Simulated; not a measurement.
# YAs (rocksalt type): a single-point run

Wanted: a converged single-point run for YAs (rocksalt type), and a check of what comes out. The structure is shown as the input types it.

Computed with an electronic-structure code (DFT, r2SCAN, PAW with the program's default frozen-core files, scalar-relativistic, unless a step's input says otherwise).

1 further run of the same task is left out (set aside as unsound or not needed).

### 1 Starting point

It takes space group Fm-3m (No. 225, cubic). The conventional cell has a = 5.826 Å, b = 5.826 Å, c = 5.826 Å, α = 90.00°, β = 90.00°, γ = 90.00°. Y (site symmetry m-3m) has 6 As at 2.91 Å as nearest neighbours. Around As (site symmetry m-3m) lie 6 Y at 2.91 Å.

As a file:

```
Y As
1.0
     0.00000    2.91284    2.91284
     2.91284    0.00000    2.91284
     2.91284    2.91284    0.00000
Y As
1 1
Direct
  0.00000 0.00000 0.00000
  0.50000 0.50000 0.50000
```

### 2 The run

Contents of input.yaml:

```yaml
crystal:
  lattice:
    - [0.0, 2.9128388846, 2.9128388846]
    - [2.9128388846, 0.0, 2.9128388846]
    - [2.9128388846, 2.9128388846, 0.0]
  atoms:
    - { symbol: "Y", position: [0.0, 0.0, 0.0] }
    - { symbol: As, position: [0.5, 0.5, 0.5] }
kpoints:
  mp_grid: { grid: [11, 11, 11] }
  band_path:
    path:
      - [0.0, 0.0, 0.0]
      - [0.5, 0.0, 0.5]
      - [0.625, 0.25, 0.625]
      - [0.375, 0.375, 0.75]
      - [0.0, 0.0, 0.0]
      - [0.5, 0.5, 0.5]
      - [0.5, 0.25, 0.75]
      - [0.5, 0.0, 0.5]
    npoints: 5
scf:
  occupations: { method: fermi_dirac, width: 0.05 }
  max_iter: 60
hamiltonian:
  xc: r2scan
  pseudopotentials: { kind: paw }
output:
  forces: true
  stress: true
  eigenvalues: true
  efg: { contact_densities: true }
magnetization:
  spin_polarized: true
  initial_magnetization: 40
```

Command:

```sh
$ dft run input.yaml --threads 1 --pin off --max-ram 2048MiB --backend cpu --events-out ev --progress --plain --runs-dir out
```

**Question.** How will this run end, and is anything wrong with its input?

The program finished normally, with warnings (given moment on shells, gradients without spin orbit, seeded moment not kept). Its log warns: «where an SCF of this run starts from atoms to list the orders of its open shells, Y (site 0, from 0) starts with 1.00 μB on its 4d shell ...»

Look at the input: magnetization.spin_polarized is true; magnetization.initial_magnetization is 40. The risk: unrealistic starting moment. The run ends with a total moment of 0.00 μB. It still converged here, which does not make the setting sound.

Run again and compare: delete magnetization.spin_polarized and magnetization.initial_magnetization (the default then holds).

Cost: of two timed runs behind this (inputs of 2 atoms), the shorter took 11 s of wall time and the longer 48 s, on one thread (processor not recorded). The program was a development build.
